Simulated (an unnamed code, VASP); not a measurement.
Two plane-wave programs on SiS2

```
Si S
1.0
     1.63302    0.94282    5.90283
    -1.63302    0.94282    5.90283
     0.00000   -1.88565    5.90283
Si S
1 2
Cartesian
  0.0000 0.0000 0.0000
  0.0000 0.0000 4.5883
  0.0000 0.0000 13.1202
```

Change from the starting cell: hydrostatic strain -0.5%.

Alike in both runs: task single point; functional r2SCAN; k mesh 10 × 10 × 10; no spin polarisation.

|  | VASP | unnamed code |
| --- | --- | --- |
| version | VASP 6.6.1 | unnamed code |
| potentials or method | VASP PAW PBE potentials, release 64 (Si, S) | plane waves, PAW |
| plane-wave cutoff (eV) | 520 | 500 |
| occupations | gaussian, width 0.01 eV | fixed |
| valence electrons in the cell | 16 | 16 |

The unnamed code gave:

| Quantity | Value |
| --- | --- |
| gap on the k mesh at the Fermi level (eV) | 1.55 |
| pressure (GPa) | 1.7 |
| largest component of the traceless stress (GPa) | 0.66 |
| rms of the force components (eV/Å) | 0.025 |

Question: Estimate VASP's values.

Answer: gap on the k mesh at the Fermi level (eV): 1.54; pressure (GPa): 1.5; largest component of the traceless stress (GPa): 0.65; rms of the force components (eV/Å): 0.035.

Atom by atom the forces differ by 0.010 eV/Å (rms over components).

Caveats: the PAW data sets were made with another functional, which shifts forces and pressure a little (VASP). A k mesh can miss the band edges.

Run times:

|  | VASP | unnamed code |
| --- | --- | --- |
| wall time | not given | 6.2 s |
| run on | 1 core | 4 threads |
| processor | Intel Xeon 6975P-C (Granite Rapids) | Arm Neoverse N1 |
| launch command | `mpirun -np 1 vasp_std > vasp.out` | `dft run input.yaml --threads 4 --pin off --max-ram 3686MiB --backend cpu --events-out ev --progress --plain --runs-dir out` |

Each run was timed once on a host shared with other jobs, which can slow it. A time includes anything else that the run computed. The unnamed code was a development build. These times show the scale of the cost.
